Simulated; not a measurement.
Input and output of a single-point calculation on B2AsN, ordered on the zincblende lattice (P-4m2) with 4 atoms a cell (r2SCAN). The geometry is the r2SCAN minimum.

Input (YAML):
```yaml
crystal:
  lattice:
    - [2.988649549, 0.0, 0.0]
    - [0.0, 2.988649549, 0.0]
    - [0.0, 0.0, 4.274472671]
  atoms:
    - { symbol: "N", position: [0.0, 0.0, 0.0] }
    - { symbol: B, position: [0.0, 0.5, 0.8013540279] }
    - { symbol: As, position: [0.5, 0.5, 0.5] }
    - { symbol: B, position: [0.5, 0.0, 0.1986459721] }
kpoints:
  mp_grid: { grid: [8, 8, 6] }
  band_path:
    path:
      - [0.0, 0.0, 0.0]
      - [0.0, 0.5, 0.0]
      - [0.5, 0.5, 0.0]
      - [0.0, 0.0, 0.5]
      - [0.0, 0.5, 0.5]
      - [0.5, 0.5, 0.5]
    npoints: 1
hamiltonian:
  xc: r2scan
scf:
  occupations: { method: fermi_dirac, width: 0.02 }
  n_extra_bands: 5
output:
  forces: true
  stress: true
  eigenvalues: true
```

Command: `dft run input.yaml --threads 2 --pin off --max-ram 2211MiB --backend cpu --events-out ev --progress --plain --runs-dir out`.

Output, abridged:
```
Pseudopotential: N, paw, valence charge 5, recommended cutoff 500 eV (meta_gga)
Pseudopotential: B, paw, valence charge 3, recommended cutoff 500 eV (meta_gga)
Pseudopotential: As, paw, valence charge 15, recommended cutoff 500 eV (meta_gga)
Functional definition: r2SCAN
Crystal: 4 atoms, lattice volume = 38.180 Å³
Basis set: ecut = 500 eV, 999 PW (Γ)
Bands: 18, of which v1, the nominal top of the filled ones, is band 13 counted from 1 (12 counted from 0)
Symmetry: 8 space group operations
Space group: P-4m2 (ITA 115)
k-points: 60 of 384 (time reversal used)
Free energy (F): -5562.309487 eV
Internal energy: -5562.309466 eV  (E = F + TS)
E sigma→0 (E₀):  -5562.309476 eV
Entropy (-TS):   -0.000021 eV (-0.005 meV/atom)
Fermi energy:    12.550011 eV
--- Forces (eV/Å), atoms counted from 1 ---
  atom   1  N       0.00000      0.00000      0.00000
  atom   2  B       0.00000      0.00000      0.00389
  atom   3  As      0.00000      0.00000      0.00000
  atom   4  B       0.00000      0.00000    -0.00389
--- Stress (GPa, compression-positive) ---
        0.015492       0.000000       0.000000
        0.000000       0.015492       0.000000
        0.000000       0.000000      -0.018584
  P = ⅓ Tr σ = 0.0041 GPa (0.041 kbar)
```

The file bands.tsv (bands near the Fermi energy, numbered from 0, rounded):
```tsv
# k_distance	band_8	band_9	band_10	band_11	band_12	band_13	band_14	band_15	band_16
# fermi_ev = 12.550011
# [0, 0, 0] at k_distance = 0.000000
# [0, 0.5, 0] at k_distance = 1.051175
# [0.5, 0.5, 0] at k_distance = 2.102349
# [0, 0, 0.5] at k_distance = 3.760695
# [0, 0.5, 0.5] at k_distance = 4.811870
# [0.5, 0.5, 0.5] at k_distance = 5.863045
# levels_relative_to = fermi_ev
0.000	-6.703	-6.703	-1.498	-0.094	-0.094	0.079	3.032	4.298	4.306
1.051	-8.387	-6.771	-6.515	-5.601	-0.949	3.564	4.652	5.308	7.555
2.102	-10.465	-6.501	-5.854	-5.854	-4.695	1.346	1.465	2.731	2.731
3.761	-6.299	-6.299	-4.905	-1.741	-1.741	1.153	2.960	6.002	6.947
4.812	-10.731	-5.547	-3.477	-3.092	-0.617	1.683	5.099	5.988	6.153
5.863	-9.821	-7.351	-7.351	-7.209	-6.989	4.815	5.832	5.832	7.424
```
In order the rows are Γ, X, M, Z, R, A.

r2SCAN gives a direct gap of 0.17 eV at Γ. Edges are sought over the mesh and the listed points. The mean stress is close to zero (0.00 GPa).

Values at 0 K without nuclear motion; spin polarisation is off, and the phase may be a hypothetical one.

The runs are scalar-relativistic, without spin-orbit coupling.

Run times: 4 timed runs behind this (inputs of 4 atoms) took 2.8 to 14 s of wall time each, on 2 threads (processor not recorded). Of these: r2SCAN single point, 5.2 s; r2SCAN relaxation, 12 s. The times give a sense of scale, and aren't a controlled comparison. The program was a development build.
